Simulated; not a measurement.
Level of theory: DFT PBE, scalar-relativistic, plane waves, PAW. Cutoff 420 eV, Γ-centred meshes of about 0.25 Å⁻¹ or finer for metals and 0.3 Å⁻¹ for insulators (2π included), Gaussian smearing. No spin polarisation.

Relaxed structures of Ba2SrP2, with energies over the first row. Coordination counts P atoms around Ba and Sr (those within 1.25 times the shortest such distance or 1.15 times the sum of covalent radii; a plus sign parts nearer from farther groups; a slash parts the counts of unlike sites).

```
#      form                       sites  V (Å³/atom)    coordination  ΔE (meV/atom)
1      P3m1  Ba 1c, 1a; Sr 1b; P 1b, 1c         36.1  Ba 4/6, Sr 3+1              0
2      Ibam          Ba 8j; Sr 4a; P 8j         36.0    Ba 3+2, Sr 4             11
3     P-4m2          Ba 2g; Sr 1a; P 2g         34.8      Ba 5, Sr 4             58
4  P6_3/mmc      Ba 4f; Sr 2b; P 2a, 2c         41.5      Ba 4, Sr 3             65
5      Immm          Ba 4j; Sr 2d; P 4i         41.6      Ba 4, Sr 4             68
```

A further structure, relaxed alike:

```cif
data_structure
_symmetry_space_group_name_H-M 'P-3m1'
_symmetry_Int_Tables_number 164
_cell_length_a 5.3225
_cell_length_b 5.3225
_cell_length_c 7.0046
_cell_angle_alpha 90.000
_cell_angle_beta 90.000
_cell_angle_gamma 120.000
_cell_volume 171.85
loop_
_atom_site_label
_atom_site_type_symbol
_atom_site_symmetry_multiplicity
_atom_site_Wyckoff_symbol
_atom_site_fract_x
_atom_site_fract_y
_atom_site_fract_z
_atom_site_occupancy
Ba1 Ba 2 d 0.33333 0.66667 0.69429 1
Sr1 Sr 1 a 0.00000 0.00000 0.00000 1
P1 P 2 d 0.66667 0.33333 0.79386 1
```

Question: Place it among the others.

Answer: It falls between rows 2 and 3, 31 meV/atom above row 1, with space group P-3m1 (No. 164) and 34.4 Å³/atom. Counting P atoms around Ba and Sr, this cell has Ba 5, Sr 6 and row 1 has Ba 4/6, Sr 3+1. Around Ba lie 3 P at 3.15 Å, 2 P at 3.42–3.59 Å, 3 Sr at 3.75 Å and 3 Ba at 4.11 Å; around Sr lie 6 P at 3.40 Å and 6 Ba at 3.75 Å; P is surrounded by 3 Ba at 3.15 Å, 3 Sr at 3.40 Å and 2 Ba at 3.42–3.59 Å.

With atoms moved at random, row 2 (by 9 meV/atom) and the further cell (by 23 meV/atom) fell into a lower structure and row 1 came back. Row 3, row 4 and row 5 had no clear such test and can be saddle points.

Wall times, where recorded: PBE cell relaxation (6 runs, 5 to 10 atoms), 16 s to 1.8 min each on one thread; PBE phonon run, 98 s on 3 threads. They ran on AMD EPYC 9R45 (Zen 5). Launch command of the longest: `dft run input.yaml --threads 1 --pin off --max-ram 2560MiB --backend cpu --events-out ev --progress --plain --runs-dir out`. Each time covers all that its run computed. The hosts were shared, so the times are rough. The program was a development build.
